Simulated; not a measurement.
All cells: G0W0@PBE, plasmon-pole screening, hard PAW set made for 700 eV; response cutoff 200 eV, empty bands to 200 eV, primitive cells on a 4×4×4 mesh, the pole fitted at a frequency of each cell's own, no spin-orbit coupling. Band edges are those of the mesh. The mesh is coarse, the sums aren't at the basis limit and many cells are compressed or hypothetical, so the values aren't those of the ambient crystals.

Order these cells by the electronic dielectric constant on this mesh, smallest first.
A. MgO (Fm-3m), 2 atoms, 8.4 Å³ an atom
B. BaO (Fm-3m), 2 atoms, 16.6 Å³ an atom
C. NaCl (Fm-3m), 2 atoms, 15.3 Å³ an atom
D. CaSe (Fm-3m), 2 atoms, 23.3 Å³ an atom

C (2.8), A (3.1), B (4.5), D (6.4).

Model cells at fixed atoms, which needn't be the relaxed known crystals. Coarse meshes can put the dielectric constant off by a tenth and more.
